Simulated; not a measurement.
The elements of this relaxed trial crystal are hidden behind letters.

```
lattice vectors (Å)
   5.9133    0.0000    0.0000
   0.0000    5.9133    0.0000
   0.0000    0.0000    5.9133
fractional positions
X 0.0000 0.5000 0.5000
X 0.5000 0.5000 0.0000
X 0.5000 0.0000 0.5000
Z 0.0000 0.0000 0.0000
Q 0.7309 0.7309 0.2691
Q 0.7309 0.2691 0.7309
Q 0.2691 0.7309 0.7309
Q 0.2691 0.2691 0.2691
```

These are results of DFT PBE, scalar-relativistic, plane waves, PAW, not measurements. Cutoff 420 eV, Γ-centred 6×6×6 mesh (8-atom cell), Gaussian smearing of 0.02 eV, no spin polarisation.

```
Space group                              : P-43m (No. 215)
Conventional cell                        : a = 5.913 Å
Volume per atom                          : 25.85 Å³
Density                                  : 5.22 g/cm³
Energy over the elements                 : −0.319 eV/atom
Gap on the 6×6×6 mesh of the 8-atom cell : 1.88 eV
```

Energies are uncorrected and count from the elements' standard states at the same level.

Task: X is an s-block element of period 2, Z is a d-block element of period 5 and Q is a p-block element of period 5. Which elements are they?

Result: X = Be, Z = Cd, Q = Te, so the formula is Be3CdTe4. Density times volume gives a mean mass of 5.22 × 25.85/1.6605 = 81.3 u per atom, and this set has 81.2 u. Among the elements that the hints allow, noble gases aside, only these give it. Be is surrounded by 4 Te at 2.50 Å; Cd has 4 Te at 2.76 Å; around Te lie 3 Be at 2.50 Å and 1 Cd at 2.76 Å.

Spin–orbit coupling, which can matter for Te, is left out. Kohn–Sham gaps at this level usually fall short of measured ones. The missing spin–orbit coupling can work the other way here. Symmetry constrained the relaxation, so the result can be a saddle point. Another cell of the same search, in Pmn2_1, lies 33 meV/atom lower, so this cell isn't the stable form at this level.

Time and hardware: 3 of the runs behind this (PBE cell relaxation; inputs of 8 to 16 atoms) took 38 s to 10 min of wall time each, on one thread of Intel Xeon at 2.7 GHz. Launch command: `dft run input.yaml --threads 1 --pin off --max-ram 2560MiB --backend cpu --events-out ev --progress --plain --runs-dir out`. The hosts were shared with other jobs. The program was a development build.
